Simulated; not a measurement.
An input:

```yaml
crystal:
  lattice:
    - [0.0, 2.8236421346, 2.8236421346]
    - [2.8236421346, 0.0, 2.8236421346]
    - [2.8236421346, 2.8236421346, 0.0]
  atoms:
    - { symbol: Re, position: [0.125, 0.125, 0.125] }
    - { symbol: Re, position: [0.875, 0.875, 0.875] }
hamiltonian:
  xc: blyp
  pseudopotentials:
    kind: paw
    paw:
      Re: "pseudopotentials/Re.paw"
basis:
  ecutwfc: 420
  fft_grid_basis: typed
kpoints:
  mp_grid: { grid: [11, 11, 11], shift: [0, 0, 0] }
magnetization:
  spin_polarized: false
scf:
  occupations: { method: fermi_dirac, width: 0.1 }
  lower_state_search: "off"
output:
  stress: true
```

Terminal output

```
Engine: dft, x86_64-unknown-linux-gnu
Pseudopotentials: kind: paw
Pseudopotential: Re, paw, valence charge 15, recommended cutoff 420 eV (normal) 
Functional definition: BLYP
  parameter beta = 0.0042
  parameter a = 0.04918
  parameter b = 0.132
  parameter c = 0.2533
  parameter d = 0.349
  exchange = b88_x(beta = beta)
  correlation = lyp_c(a = a, b = b, c = c, d = d)
Crystal: 2 atoms, lattice volume = 45.026 Å³
Basis set: ecut = 420 eV, 893 PW (Γ), exchange–correlation on 54×54×54 points (8 copies of the dense FFT grid, shifted against one another)
Bands: 19, of which v1, the nominal top of the filled ones, is band 15 counted from 1 (14 counted from 0)
Symmetry: 48 space group operations
Space group: Fd-3m (ITA 227), of the structure as read, at distance tolerance 3.6e-5 Å
k-points: 56 of 1331
Non-local potential: Re, projectors of the file, l = 0: 3, l = 1: 2, l = 2: 2, l = 3: 1
PAW form: soft (Blöchl's): semilocal exchange-correlation on the pseudo side does not see the compensation charge
PAW frozen core: Re, regenerated for the run's functional, and the local potential with it (the file was generated under x = pbe(κ = 0.804, μ = 0.2195149727645171), c = pbe(β = 0.06672455060314922))
PAW one-centre angular grid: Re, 590 points (default); XC on 64 Gauss nodes
Initial density: superposition of atomic densities (neutral atoms: chi_scale 0, normalization atom), corrected by the library's trained network
Initial wavefunctions: pseudopotential atomic-orbital guess
Functional: x = b88, c = lyp
SCF iter   1: F=—  HF=-21783.041452 eV  |F-HF|=—  |Δ(HF+E_count)|=         —  Δρ=8.35e-3  dr2=3.82e-2  ethr=1.77e-3  ⟨swp⟩=5.0  Hψ=4459  notcnv=0
SCF iter   2: F=—  HF=-21783.037153 eV  |F-HF|=—  |Δ(HF+E_count)|=   4.30e-3  Δρ=5.00e-3  dr2=1.39e-2  ethr=1.27e-4  ⟨swp⟩=1.0  Hψ=1512  notcnv=0
SCF iter   3: F=—  HF=-21783.034779 eV  |F-HF|=—  |Δ(HF+E_count)|=   2.37e-3  Δρ=8.37e-4  dr2=3.22e-4  ethr=4.63e-5  ⟨swp⟩=2.0  Hψ=1460  notcnv=0
SCF iter   4: F=—  HF=-21783.034863 eV  |F-HF|=—  |Δ(HF+E_count)|=   8.33e-5  Δρ=1.91e-4  dr2=2.43e-5  ethr=1.07e-6  ⟨swp⟩=2.3  Hψ=1602  notcnv=0
SCF iter   5: F=—  HF=-21783.034868 eV  |F-HF|=—  |Δ(HF+E_count)|=   5.19e-6  Δρ=6.41e-5  dr2=1.82e-6  ethr=8.11e-8  ⟨swp⟩=2.0  Hψ=1453  notcnv=0
SCF iter   6: F=-21783.034870 eV  HF=-21783.034870 eV  |F-HF|=1.46e-7  |Δ(HF+E_count)|=   1.87e-6  Δρ=1.40e-5  dr2=6.58e-8  ethr=3.33e-10  ⟨swp⟩=3.0  Hψ=4281  notcnv=0
SCF 1 converged in 6 iterations: F = -21783.034870 eV  dr2 = 6.58e-8
SCF converged after 6 iterations
Free energy (F): -21783.034870 eV
Harris-Foulkes:  -21783.034870 eV  (|F-HF|=1.46e-7)
Internal energy: -21782.989157 eV  (E = F + TS)
E sigma→0 (E₀):  -21783.012014 eV
Entropy (-TS):   -0.045712 eV (-22.856 meV/atom)
Fermi energy:    14.534809 eV
--- Per-component energies (eV) ---
  E_band       = -412.066980
  E_kinetic    = 1078.222307
  E_local      = -2690.667151  (includes V_loc(G=0)·N_el)
  E_nonlocal   = 105.143122
  E_hartree    = 988.318649
  E_xc         = -795.163779
  E_vxc        = -591.485456  (∫ρ·V_xc dr)
  E_paw        = -17378.699802  (= ΣΔE_a)
  E_vpaw       = -289.915335  (= ΣTr[D̂ρ^β])
  E_aug_tail   = -0.000155  (compensation charges beyond the density's cutoff)
  E_ewald      = -3090.475907
  E_core_change = 0.333557  (= ΣΔE_core)
  E_smearing   = -0.045712  (= −TS)
  E_closure    = 0.000000  (closes the sum)
  Σ components = -21783.034870   (vs F -21783.034870, Δ=0.00e0)
--- Stress (GPa, compression-positive) ---
        7.100092       0.000000      -0.000000
       -0.000000       7.100092       0.000000
       -0.000000       0.000000       7.100092
  P = ⅓ Tr σ = 7.1001 GPa (71.001 kbar)
```

Launched by

```sh
dft run input.yaml --threads 2 --pin off --max-ram 5120MiB --backend cpu --events-out ev --progress --plain --runs-dir out
```

On 2 threads of Intel(R) Xeon(R) 6975P-C (Granite Rapids) (shared host) this took about 0.95 s of wall time and 1.5 s of CPU time.
